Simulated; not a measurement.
The calculation used DFT PBE, scalar-relativistic, plane waves, PAW. All cells share a 420 eV cutoff and Γ-centred k meshes spaced at most about 0.3 Å⁻¹ (about 0.25 or finer for metals, 2π included). No spin polarisation.

All energies are static (0 K, no zero-point motion).

Compare these two cells of NaCuH3, each relaxed at this level.

1.

Space group P6_3/mmc (No. 194). a = 3.333 Å, b = 3.333 Å, c = 10.369 Å, α = 90.00°, β = 90.00°, γ = 120.00°
```csv
atom,site,symmetry,x,y,z
Na,2a,-3m.,0.0000,0.0000,0.5000
Cu,2c,-6m2,0.6667,0.3333,0.7500
H,4f,3m.,0.3333,0.6667,0.3982
H,2b,-6m2,0.0000,0.0000,0.2500
```

2.

Space group P4/mmm (No. 123). a = 2.876 Å, b = 2.876 Å, c = 5.314 Å, α = 90.00°, β = 90.00°, γ = 90.00°
| atom | site | symmetry | x | y | z |
| --- | --- | --- | --- | --- | --- |
| Na | 1c | 4/mmm | 0.5000 | 0.5000 | 0.0000 |
| Cu | 1b | 4/mmm | 0.0000 | 0.0000 | 0.5000 |
| H | 2g | 4mm | 0.0000 | 0.0000 | 0.2040 |
| H | 1d | 4/mmm | 0.5000 | 0.5000 | 0.5000 |

Problem. Which form is favoured at zero pressure, and by what margin per atom?

Solution. Cell 1 is lower, by 47 meV/atom. Cell 1 has space group P6_3/mmc (No. 194), 10.0 Å³/atom and no gap on its mesh; cell 2 has space group P4/mmm (No. 123), 8.8 Å³/atom and no gap. Counting H atoms around Cu and Na (those within 1.25 times the shortest such distance or 1.15 times the sum of covalent radii; a plus sign parts nearer from farther groups), cell 1 has Na 6+2, Cu 2 and cell 2 has Na 8+2, Cu 2. The lower one is the more open, so pressure narrows the difference. Even the lower one lies +0.09 eV/atom against the reference forms of the elements (uncorrected), a margin that errors in the energy of the gaseous reference can exceed. In cell 1, Na has 6 H at 2.19 Å, 2 H at 2.59 Å and 6 Cu at 3.23 Å; around Cu lie 2 H at 1.54 Å, 3 H at 1.92 Å and 6 Na at 3.23 Å; around H on a site of symmetry 3m lie 1 Cu at 1.54 Å and 3 Na at 2.19 Å; 1 more site not described. In cell 2, Na has 8 H at 2.30 Å, 2 H at 2.66 Å and 4 Na at 2.88 Å; Cu has 2 H at 1.57 Å and 4 H at 2.03 Å; H on a site of symmetry 4mm has 1 Cu at 1.57 Å, 1 H at 2.17 Å and 4 Na at 2.30 Å; 1 more site not described. Both come from invented guesses. The lowest form computed isn't among them: it has the cubic perovskite type, space group Pm-3m (No. 221), 8.6 Å³/atom and lies 115 meV/atom below the best shown.

With hydrogen, zero-point motion can shift such differences by 10 meV/atom or more. Cells relaxed within their symmetry can be saddle points. Some types were kept out of the candidates beforehand, so the set may lack a known form.
